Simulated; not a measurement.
The cell is an ordered 4-atom cell of GaBi2B on the zincblende lattice (P-4m2); cell and atoms were relaxed with r2SCAN. It is tetragonal, P-4m2 (No. 115); a = 4.170 Å, c = 6.024 Å in the conventional setting, 26.18 Å³ an atom. B is surrounded by 4 Bi at 2.47 Å; Bi is surrounded by 2 B at 2.47 Å and 2 Ga at 2.69 Å; Ga is surrounded by 4 Bi at 2.69 Å.

The questions ask for values computed with an electronic-structure code on this geometry. No magnetic order. The prototype was imposed, so other structures may be more stable.

Given (6×6×4 mesh): With r2SCAN the bands overlap by 0.60 eV (counted from 1, band 23 peaks at Γ and band 24 bottoms out at R): no gap.

(1) Estimate the gap with PBE on 6×6×4.

(2) How does the gap change from r2SCAN to PBE+SOC (6×6×4)?

(3) What do these levels agree on?

Answers

(1) With PBE the bands overlap by 0.70 eV (counted from 1, band 23 peaks at Γ and band 24 bottoms out at R): no gap.

(2) With PBE+SOC the bands overlap by 0.87 eV (counted from 1, band 46 peaks at Γ and band 47 bottoms out at R): no gap. Spin-orbit coupling itself accounts for -0.17 eV.

(3) No level opens a gap, but no hybrid is among them, and semilocal functionals can close a real gap.

Only the levels marked +SOC include spin-orbit coupling.

Overlapping bands make a metal at that level, for which these meshes are coarse; small forces, stresses and energy differences are uncertain.

Cost: 5 timed runs behind this (inputs of 4 atoms) took 13 to 56 s of wall time each (median 33 s), on 2 threads of Arm Neoverse V1. Of these: PBE band structure, 13 s; r2SCAN single point, 15 s; PBE relaxation, 33 s; r2SCAN relaxation, 56 s. The times give a sense of scale, and aren't a controlled comparison. The hosts were shared with other jobs. The program was a development build.
